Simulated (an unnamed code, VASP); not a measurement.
## ZrB3 in VASP and in the unnamed code

The input INCAR:

```
PREC = Accurate ; ENCUT = 600
EDIFF = 1E-6 ; ISMEAR = 0
SIGMA = 0.1 ; LREAL = False
LASPH = True ; NELM = 100
ALGO = Normal ; ISIF = 3
LWAVE = False ; LCHARG = False
GGA = PE ; IBRION = 2
NSW = 90 ; EDIFFG = -0.04
```

KPOINTS

```
Automatic mesh
0
Gamma
  6 6 6
```

The input POSCAR:

```
ZrB3
1.0
    3.2539474914      0.0000000000      0.0000000000
    0.0000000000      3.2539474914      0.0000000000
    0.0000000000      0.0000000000      3.2205014528
Zr B
1 3
Direct
    0.0000000000      0.0000000000      0.0000000000
    0.0000000000      0.5000000000      0.5000000000
    0.5000000000      0.0000000000      0.5000000000
    0.5000000000      0.5000000000      0.0000000000
```

Input for the unnamed code:

```yaml
crystal:
  lattice:
    - [3.2539474914, 0.0, 0.0]
    - [0.0, 3.2539474914, 0.0]
    - [0.0, 0.0, 3.2205014528]
  atoms:
    - { symbol: Zr, position: [0.0, 0.0, 0.0] }
    - { symbol: B, position: [0.0, 0.5, 0.5] }
    - { symbol: B, position: [0.5, 0.0, 0.5] }
    - { symbol: B, position: [0.5, 0.5, 0.0] }
basis:
  ecutwfc: 420
kpoints:
  mp_grid: { grid: [6, 6, 6] }
hamiltonian:
  xc: pbe
scf:
  occupations: { method: gaussian, width: 0.1 }
  lower_state_search: "off"
output:
  forces: true
  stress: true
  eigenvalues: true
relax:
  adjacent_minimum: "off"
  f_tol: 0.04
  max_steps: 70
  cell: { stress_tol: 0.4 }
```

Alike in both runs: task relaxation of cell and atoms; functional PBE; k mesh 6 × 6 × 6; occupations gaussian, width 0.1 eV; no spin polarisation.

|  | VASP | unnamed code |
| --- | --- | --- |
| version | VASP 6.6.1 | unnamed code |
| potentials or method | VASP PAW PBE potentials, release 64 (Zr_sv, B) | scalar-relativistic, plane waves, PAW |
| plane-wave cutoff (eV) | 600 | 420 |
| valence electrons in the cell | 21 | 21 |

|  | VASP | unnamed code | unnamed code less VASP |
| --- | --- | --- | --- |
| gap on the k mesh at the Fermi level, each at its own relaxed structure (eV) | none | none | - |
| relaxed volume (Å³/atom) | 10.07 | 10.07 | -0.005 |
| relaxed cell length with the largest relative difference (Å) | 3.418 | 3.427 | +0.0099 |
| energy change over the relaxation (meV/atom) | -184 | -183 | +1.0 |

A gap of «none» marks a metal or a gap that the smearing closes.

Caveats: the volume moved by over 15 %.

Time and hardware:

- unnamed code: 21 s of wall time on 1 thread (processor not recorded), started by `dft run input.yaml --threads 1 --pin off --max-ram 2560MiB --backend cpu --events-out ev --progress --plain --runs-dir out`.

Each run was timed once on a host shared with other jobs, which can slow it. The unnamed code's time covers its whole relaxation, of 7 steps. The unnamed code was a development build.
